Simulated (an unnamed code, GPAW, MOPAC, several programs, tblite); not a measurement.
## PbF2 (2H monolayer) from semi-empirical methods to plane-wave DFT

PbF2 (2H monolayer), relaxed with r2SCAN in the unnamed code, was computed with several methods. In-plane lattice: a = 3.698 Å, b = 3.698 Å, γ = 120.0°; thickness between the outer nuclei 2.53 Å. Around Pb lie 6 F at 2.48 Å; around F lie 3 Pb at 2.48 Å and 1 F at 2.53 Å. Values at 0 K without nuclear motion; spin polarisation is off, and the phase may be a hypothetical one.

```yaml
crystal:
  lattice:
    - [3.69832, 0.00000, 0.00000]
    - [-1.84916, 3.20284, 0.00000]
    - [0.00000, 0.00000, 28.79275]
  atoms:
    - { symbol: Pb, position: [0.33333, 0.66667, 0.31258] }
    - { symbol: F, position: [0.66667, 0.33333, 0.35655] }
    - { symbol: F, position: [0.66667, 0.33333, 0.26861] }
```
The sheet repeats along a and b alone.

Gaps and times are for a single point on this cell. Times are rough, from shared hosts (Arm Neoverse V2), and each method has its own mesh and cell size. PM6 (MOPAC), PM7 (MOPAC), GFN1-xTB (tblite), GFN2-xTB (tblite) treat a cluster of cells at its zone centre, which samples few k points: where these miss a band edge, the gap comes out too large for that reason alone. Gaps from k meshes are read at a limited set of points (mesh, symmetry points, PBE's band edges), so each method's own least gap may be somewhat smaller. xTB and the PM methods were fitted mostly to molecules, and can miss a solid's gap by electronvolts. Minimal bases can be far off for gaps. GLLB-SC's gap includes the derivative discontinuity. d marks a direct gap, i an indirect one (no mark: not told apart).

```
                              method              kind  gap (eV)  atoms computed  processor time
                         PM6 (MOPAC)    semi-empirical      8.46              27               -
                         PM7 (MOPAC)    semi-empirical     11.63              27               -
                   GFN1-xTB (tblite)     tight binding      4.03              27               -
                   GFN2-xTB (tblite)     tight binding      4.41              27               -
              PBE/single zeta (GPAW)       small basis    2.53 i               3               -
light PBE (260 eV and a coarse mesh)  light plane-wave    3.59 i               3           3.4 s
                                 PBE         semilocal    3.54 i               3            12 s
                              r2SCAN         semilocal    3.88 i               3            31 s
                      GLLB-SC (GPAW)   model potential      6.04               3               -
```

Against r2SCAN (3.88 eV) and with closed or daggered gaps left aside, the nearest gap at the points sampled is that of GFN1-xTB (tblite) (+0.15 eV) and the farthest that of PM7 (MOPAC) (+7.75 eV). r2SCAN is only a yardstick of convenience: semilocal gaps usually lie below measured ones, which GLLB-SC and hybrids aim to mend.

Spin-orbit coupling is left out; in compounds of Pb, Bi, Tl or Hg it can lower a gap by up to about 1 eV, split its edges or invert the bands.
